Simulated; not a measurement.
# PbAuCl3: competing structures

All numbers below come from an electronic-structure code, DFT PBE, scalar-relativistic, plane waves, PAW. All cells share a 420 eV cutoff and Γ-centred k meshes spaced at most about 0.3 Å⁻¹ (about 0.25 or finer for metals, 2π included). Spin is collinear in cells that carry moments; the others ran without spin or lost their moments.

The zero of energy is the elements' standard structures at the same level (Cl₂ as a molecule); no fitted shifts are applied.

Temperature and zero-point effects are left out. Only the structures computed here compete, so a lower one can exist. The k mesh leaves some 4 meV/atom of noise in the energy of each metallic cell. These runs have no spin–orbit coupling, which can matter for Au and Pb. The magnetic state reached may not be the lowest.

Invented guesses were relaxed alike, and ends that match in structure, energy and magnetic state were merged. ΔE counts from the first row. Coordination counts Cl atoms around Au and Pb (those within 1.25 times the shortest such distance or 1.15 times the sum of covalent radii; a plus sign parts nearer from farther groups; the shortest distance is added where it is long for a bond). The ends were matched against large subsets of the Crystallography Open Database and the Materials Project, so a missing match doesn't prove that a structure is unreported.

| # | reached from | type and space group | atoms | Å³/atom | coordination | ΔE (meV/atom) | gap on mesh (eV) | moments | in databases |
| --- | --- | --- | --- | --- | --- | --- | --- | --- | --- |
| 1 | Lu3TlC type (Pm-3m) | cubic perovskite, Pm-3m (No. 221) | 5 | 27.1 | Pb 12 from 3.6 Å, Au 6 | 0 | 0.00 | none | no match |
| 2 | NaIO3 type (Cmmm) | Cmmm (No. 65) | 5 | 33.6 | Pb 6, Au 2+10 from 3.5 Å | 108 | 0.00 | none | no match |
| 3 | CsPbCl3 type (Pm-3m) | cubic perovskite, Pm-3m (No. 221) | 5 | 34.0 | Pb 6, Au 12 from 3.9 Å | 109 | 0.00 | none | no match |
| 4 | random cell | P6/mmm (No. 191) | 5 | 34.5 | Pb 6 from 3.0 Å, Au 12 from 4.1 Å | 328 | 0.00 | none | no match |
| 5 | random cell | P6/mmm (No. 191) | 5 | 34.3 | Pb 12 from 4.0 Å, Au 6 from 3.1 Å | 580 | 0.00 | parallel, 0.4 μB | no match |

The lowest: Space group Pm-3m (No. 221), cubic, a = 5.138 Å. Pb has 12 Cl at 3.63 Å (long contacts); around Au lie 6 Cl at 2.57 Å; around Cl lie 2 Au at 2.57 Å, 4 Pb at 3.63 Å and 8 Cl at 3.63 Å. Its energy over the elements is −0.33 eV/atom. A negative formation energy is needed for stability but isn't enough: competing phases decide. An observed structure of this formula, if there is one, may be missing.

```cif
data_structure
_symmetry_space_group_name_H-M 'Pm-3m'
_symmetry_Int_Tables_number 221
_cell_length_a 5.1382
_cell_length_b 5.1382
_cell_length_c 5.1382
_cell_angle_alpha 90.000
_cell_angle_beta 90.000
_cell_angle_gamma 90.000
_cell_volume 135.65
loop_
_atom_site_label
_atom_site_type_symbol
_atom_site_symmetry_multiplicity
_atom_site_Wyckoff_symbol
_atom_site_fract_x
_atom_site_fract_y
_atom_site_fract_z
_atom_site_occupancy
Pb1 Pb 1 a 0.00000 0.00000 0.00000 1
Au1 Au 1 b 0.50000 0.50000 0.50000 1
Cl1 Cl 3 c 0.50000 0.00000 0.50000 1
```

The second: Space group Cmmm (No. 65), orthorhombic, a = 6.975 Å, b = 8.586 Å, c = 5.617 Å. Pb has 6 Cl at 2.77–2.81 Å and 4 Au at 4.48 Å; Au has 2 Cl at 3.49 Å, 8 Cl at 3.94 Å, 2 Cl at 4.29 Å and 4 Pb at 4.48 Å (long contacts); around Cl on a site of symmetry mmm lie 2 Pb at 2.81 Å, 2 Au at 3.49 Å, 8 Cl at 3.94 Å and 2 Au at 4.29 Å; around Cl on a site of symmetry 2/m lie 2 Pb at 2.77 Å, 2 Cl at 3.49 Å, 4 Au at 3.94 Å and 4 Cl at 3.94 Å. Counting Cl atoms around Au and Pb, the first has Pb 12 from 3.6 Å, Au 6 and the second has Pb 6, Au 2+10 from 3.5 Å. Cells relaxed within their symmetry can be saddle points.

```cif
data_structure
_symmetry_space_group_name_H-M 'Cmmm'
_symmetry_Int_Tables_number 65
_cell_length_a 6.9753
_cell_length_b 8.5862
_cell_length_c 5.6171
_cell_angle_alpha 90.000
_cell_angle_beta 90.000
_cell_angle_gamma 90.000
_cell_volume 336.42
loop_
_atom_site_label
_atom_site_type_symbol
_atom_site_symmetry_multiplicity
_atom_site_Wyckoff_symbol
_atom_site_fract_x
_atom_site_fract_y
_atom_site_fract_z
_atom_site_occupancy
Pb1 Pb 2 a 0.00000 0.00000 0.00000 1
Au1 Au 2 c 0.50000 0.00000 0.50000 1
Cl1 Cl 2 d 0.00000 0.00000 0.50000 1
Cl2 Cl 4 e 0.25000 0.25000 0.00000 1
```

Some types were kept out of the candidates beforehand, so the set may lack a known form.
